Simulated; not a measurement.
# PbF2: the cell at several levels of theory

An exercise on one series of results from a longer session: the logs are not shown, and one member is left open.

Program: an electronic-structure code. PAW datasets, plane waves, zero pressure. The structure was generated, not taken from experiment, and needn't be the ground state; spin polarisation is off.

## The cell

The sheet's in-plane cell has a = 2.557 Å, b = 2.557 Å (γ = 120.0°), and its outermost atoms lie 2.50 Å apart along the normal. Near Pb stand 6 F at 1.93 Å; near F stand 3 Pb at 1.93 Å.

The structure in full:

```
CELL_PARAMETERS angstrom
2.55677 0.00000 0.00000
-1.27839 2.21423 0.00000
0.00000 0.00000 18.00000
ATOMIC_POSITIONS crystal
Pb 0.33333 0.66667 0.50000
F 0.66667 0.33333 0.56934
F 0.66667 0.33333 0.43066
```
Two periodic directions, a and b.

The first run:

input.yaml

```yaml
crystal:
  lattice:
    - [2.55677035, 0.0, 0.0]
    - [-1.278385175, 2.2142280747, 0.0]
    - [0.0, 0.0, 18.0]
  atoms:
    - { symbol: Pb, position: [0.3333333333, 0.6666666667, 0.5] }
    - { symbol: F, position: [0.6666666667, 0.3333333333, 0.5693437278] }
    - { symbol: F, position: [0.6666666667, 0.3333333333, 0.4306562722] }
  periodic: [true, true, false]
kpoints:
  mp_grid: { grid: [12, 12, 1] }
hamiltonian:
  xc: pbe
scf:
  occupations: { method: fermi_dirac, width: 0.02 }
relax:
  f_tol: 0.005
  cell: {}
```

Among the steps run: Relaxing with PBE; Relaxation with r2SCAN; Relaxation with PBEsol; Relaxation with LDA; Relaxing with HSE06.

One of the session's tables, all rows but one given; the rest of the session is left out.

It belongs to the step «The cells side by side». 

| level | a (Å) | area (Å²/atom) |
| --- | --- | --- |
| PBE | 3.747 | 4.053 |
| r2SCAN | 3.698 | 3.948 |
| PBEsol | 3.679 | 3.906 |
| LDA | ? | ? |
| HSE06 | 3.726 | 4.007 |

**Question.** Estimate the row for LDA.

**Answer.** a (Å): 3.627; area (Å²/atom): 3.798. In the column «a (Å)» it is the lowest.

LDA gives the smallest cell and PBE the largest; they differ by 6.7 % in area, a mean of 3.3 % in length. The meshes differ: PBE 12×12×1, r2SCAN 12×12×1, PBEsol 12×12×1, LDA 12×12×1, HSE06 6×6×1.

Limits of these values: Warnings in the runs' records: band table not solved further, slab cell height set, xc potential rough in thin density.

Wall-clock times with 3 atoms in the input: r2SCAN relaxation, 13 s; PBEsol relaxation, 16 s; LDA relaxation, 19 s; PBE relaxation, 29 s; HSE06 relaxation, 2.2 min. They ran on one NVIDIA H100 GPU, with 2 threads of AMD EPYC 7R13 (Zen 3). The times give a sense of scale, and aren't a controlled comparison. The hosts were shared, so the times are rough. The program was a development build.
